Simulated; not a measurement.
Start of a relaxation of BeB₂N:

```
Be B N
1.0
     2.82348    0.00000    0.00000
     0.00000    2.82348    0.00000
     0.00000    0.00000    3.83958
Be B N
1 2 1
Direct
  0.50000 0.50000 0.50000
  0.00000 0.00000 0.26731
  0.00000 0.00000 0.73269
  0.00000 0.00000 0.00000
```

Computed with DFT PBE, scalar-relativistic, plane waves, PAW. Cutoff 420 eV, Gaussian smearing, Γ-centred meshes. Cell and atoms relax first on a coarse mesh and then on a finer one. In between, the cell is made exact in the group found at 0.06 Å. In metals the finer mesh still leaves noise of several meV/atom or more. The steps can't lower the symmetry of their start. No spin polarisation in the relaxation; trial moments died out in a coarse test.

A guess keeps its type if space group and coordination stay and the shape of the cell changes little (axis ratios within about 15 %, angles within 6°); the volume may change.

Question: Will the relaxed cell still be of the starting type?

Answer: It keeps its type. The symmetry stays P4/mmm (No. 123). The volume per atom grows by 20.9 %, from 7.7 to 9.3 Å³. The shortest distance goes from 1.03 Å (B–N) to 1.34 Å (B–N). The ratio c/a of the conventional cell changes by a factor of 1.06. Counting neighbours within 15 % of an atom's shortest distance, the start has B 1, Be 8, N 2 and the end B 1, Be 8, N 2.

The last run used a 16×16×12 mesh (in the run's order of axes) for its 4-atom cell and Gaussian smearing of 0.10 eV. An odd number of electrons in the primitive cell allows no gap without spin; a larger cell or a magnetic state could open one. Symmetry constrained the relaxation, so the result can be a saddle point. Another cell of BeB2N relaxed alike, in R3m, lies 0.42 eV/atom lower, so this cell isn't the stable form at this level.

Wall times with 4 atoms in the input, where recorded: PBE single point (3 runs), 1.8 to 6.6 s each; PBE cell relaxation (3 runs), 20 s to 9.5 min each. They ran on one thread of Arm Neoverse N1. Launch command: `dft run input.yaml --threads 1 --pin off --max-ram 2560MiB --backend cpu --events-out ev --progress --plain --runs-dir out`. This isn't a like-for-like benchmark. The hosts were shared, and the program was a development build.
